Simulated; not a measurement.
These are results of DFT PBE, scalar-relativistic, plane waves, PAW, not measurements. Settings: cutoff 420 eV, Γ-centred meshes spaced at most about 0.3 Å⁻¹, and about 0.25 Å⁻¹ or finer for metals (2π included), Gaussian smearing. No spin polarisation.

Temperature and zero-point effects are left out.

Two forms of Ge5F were relaxed alike.

1. Space group P-62m (No. 189), hexagonal, a = 5.085 Å, c = 4.774 Å. Around Ge on a site of symmetry m2m lie 10 Ge at 2.91–2.95 Å and 2 F at 2.92 Å; around Ge on a site of symmetry -6 lie 9 Ge at 2.93–2.94 Å and 3 F at 2.94 Å; F is surrounded by 12 Ge at 2.92–2.94 Å (long contacts).

2. Space group F-43m (No. 216), cubic, a = 7.696 Å. Ge on a site of symmetry -43m is surrounded by 12 Ge at 3.19 Å and 4 F at 3.33 Å; around Ge on a site of symmetry 3m lie 6 Ge at 2.71–2.73 Å, 3 F at 3.19 Å and 3 Ge at 3.19 Å; around F lie 16 Ge at 3.19–3.33 Å (long contacts).

Task: Which is lower in energy, and by how much?

Result: Cell 1 is lower, by 156 meV/atom. Cell 1 has space group P-62m (No. 189), 17.8 Å³/atom and no gap on its mesh; cell 2 has space group F-43m (No. 216), 19.0 Å³/atom and no gap. Counting Ge atoms around F (those within 1.25 times the shortest such distance or 1.15 times the sum of covalent radii; the shortest distance is added where it is long for a bond), cell 1 has F 12 from 2.9 Å and cell 2 has F 16 from 3.2 Å. The denser one is the lower, and pressure would at first widen the difference. Both come from invented guesses. The lowest form computed isn't among them: it has space group P6/mmm (No. 191), 17.3 Å³/atom and lies 40 meV/atom below the best shown.

Cells relaxed within their symmetry can be saddle points. Some structure types and database cells were kept out of the candidates from the start, so a known form may be missing.
